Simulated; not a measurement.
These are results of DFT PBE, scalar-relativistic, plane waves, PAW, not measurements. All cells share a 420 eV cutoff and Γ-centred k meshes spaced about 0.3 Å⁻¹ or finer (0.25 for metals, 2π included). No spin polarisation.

All energies are static (0 K, no zero-point motion).

Compare these two cells of Si₄Ge, each relaxed at this level.

A. Space group I4_1/a (No. 88), tetragonal, a = 8.728 Å, c = 5.520 Å. Si is surrounded by 3 Si at 2.37 Å and 1 Ge at 2.42 Å; around Ge lie 4 Si at 2.42 Å.

B. Space group R-3m (No. 166), trigonal, a = 3.904 Å, c = 47.801 Å. Si on its first site has 1 Si at 2.36 Å and 3 Ge at 2.40 Å; around Si on its second site lie 4 Si at 2.37–2.38 Å; Si on its third site has 3 Si at 2.38 Å and 1 Ge at 2.43 Å; Si on its fourth site is surrounded by 4 Si at 2.36–2.38 Å; Ge is surrounded by 4 Si at 2.40–2.43 Å.

Task: Which arrangement of the elements on these sites is preferred, and by what margin?

Result: A is lower, by 4 meV/atom. The two share one framework of sites and differ in which element sits where. A has Si and Ge ordered on diamond sites, space group I4_1/a (No. 88), 21.0 Å³/atom and a gap of 0.72 eV on its mesh; B has Si and Ge ordered on diamond sites, space group R-3m (No. 166), 21.0 Å³/atom and a gap of 0.55 eV. Counting Si atoms around Ge (those within 1.25 times the shortest such distance or 1.15 times the sum of covalent radii), A and B both have Ge 4. Both come from trial cells of a structure search.

Kohn–Sham gaps at this level usually fall short of measured ones. With atoms moved at random, A came back. B had no clear such test and can be a saddle point.

Wall-clock times, where recorded: PBE cell relaxation (2 runs, 10 atoms), 25 to 67 s each on one thread; PBE phonon run, 9.3 min on 3 threads. They ran on AMD EPYC 9R45 (Zen 5). Launch command of the longest: `dft run input.yaml --threads 3 --pin off --max-ram 7680MiB --backend cpu --events-out ev --progress --plain --runs-dir out`. This isn't a like-for-like benchmark. The hosts were shared, and the program was a development build.
